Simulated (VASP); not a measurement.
# ZrS$_{2}$ in VASP 6.6.1, single-point calculation

INCAR

```
ISIF = 2
LCHARG = .FALSE.
ENCUT = 520
LWAVE = .FALSE.
NELM = 120
GGA = PS
NBANDS = 19
PREC = Accurate
NSW = 0
ISMEAR = 0
IBRION = -1
LASPH = .TRUE.
SIGMA = 0.01
EDIFF = 1E-7
LREAL = .FALSE.
```

KPOINTS

```
KPOINTS created by Atomic Simulation Environment
0
Monkhorst-Pack
12 12 4
0 0 0
```

POSCAR

```
Zr S
 1.0000000000000000
     3.6743990824567114   -0.0000000000291475    0.0000000000000000
    -1.8371995412031135    3.1821229490643184    0.0000000000000000
     0.0000000000000000    0.0000000000000000    5.8568562771081467
 Zr  S
   1   2
Cartesian
  0.0000000000000000 -0.0000000000000000 -0.0000000000000000
  0.0000000000168281  2.1214152993664959  1.4421481278887305
  1.8371995412367694  1.0607076496686745  4.4147081492194165
```

The recommended PBE PAW datasets give the neutral cell 24 valence electrons.

Command

```
mpirun -np 1 vasp_std
```

Question: How does this run end, and what does it give?

Answer: It converged. Results: gap between bands v and c on the k mesh 1.01 eV; least direct gap on the k mesh 1.58 eV; pressure -1.9 GPa; largest force 0.12 eV/Å. Band v is the last that the valence electrons fill when counted band by band, and c is the next.

OSZICAR

```
N       E                     dE             d eps       ncg     rms          rms(c)
DAV:   1     0.165357621028E+03    0.16536E+03   -0.11935E+04  5928   0.117E+03
DAV:   2    -0.145541048975E+02   -0.17991E+03   -0.17562E+03  7518   0.276E+02
DAV:   3    -0.243334517034E+02   -0.97793E+01   -0.97263E+01  9677   0.589E+01
DAV:   4    -0.245755609705E+02   -0.24211E+00   -0.24160E+00  8353   0.806E+00
DAV:   5    -0.245811048170E+02   -0.55438E-02   -0.55425E-02  8706   0.111E+00    0.163E+01
DAV:   6    -0.226304721995E+02    0.19506E+01   -0.57228E+00  6566   0.135E+01    0.757E+00
DAV:   7    -0.225520603341E+02    0.78412E-01   -0.51888E-01  8053   0.393E+00    0.356E+00
DAV:   8    -0.225497835533E+02    0.22768E-02   -0.80445E-02  7610   0.166E+00    0.661E-01
DAV:   9    -0.225490052757E+02    0.77828E-03   -0.91546E-03  6855   0.615E-01    0.468E-01
DAV:  10    -0.225492183619E+02   -0.21309E-03   -0.26456E-03  7004   0.356E-01    0.307E-01
DAV:  11    -0.225490856761E+02    0.13269E-03   -0.44869E-04  6904   0.140E-01    0.521E-02
DAV:  12    -0.225491033085E+02   -0.17632E-04   -0.86166E-05  6781   0.484E-02    0.368E-02
DAV:  13    -0.225490992069E+02    0.41016E-05   -0.93634E-06  7284   0.152E-02    0.109E-02
DAV:  14    -0.225490990291E+02    0.17781E-06   -0.87877E-07  7963   0.418E-03    0.416E-03
DAV:  15    -0.225490991606E+02   -0.13158E-06   -0.37215E-07  6741   0.336E-03    0.339E-03
DAV:  16    -0.225490990745E+02    0.86119E-07   -0.93882E-08  4571   0.165E-03
   1 F= -.22549099E+02 E0= -.22549099E+02  d E =-.164025E-30
```

Standard output (part)

```
POSCAR found type information on POSCAR ZrS
 POSCAR found :  2 types and       3 ions
 LDA part: xc-table for (Slater+PW92), standard interpolation
 POSCAR, INCAR and KPOINTS ok, starting setup
 WAVECAR not read
 entering main loop
```

The shifted mesh misses Γ, so a band edge there is missed.

On sound settings PBEsol gives a gap of 0.81 eV on its mesh and a pressure of -1.9 GPa for the intended cell.

The VASP run behind this (3 atoms in its input) took 77 s on one MPI rank of Intel Xeon 6975P-C. The host was shared with other jobs.
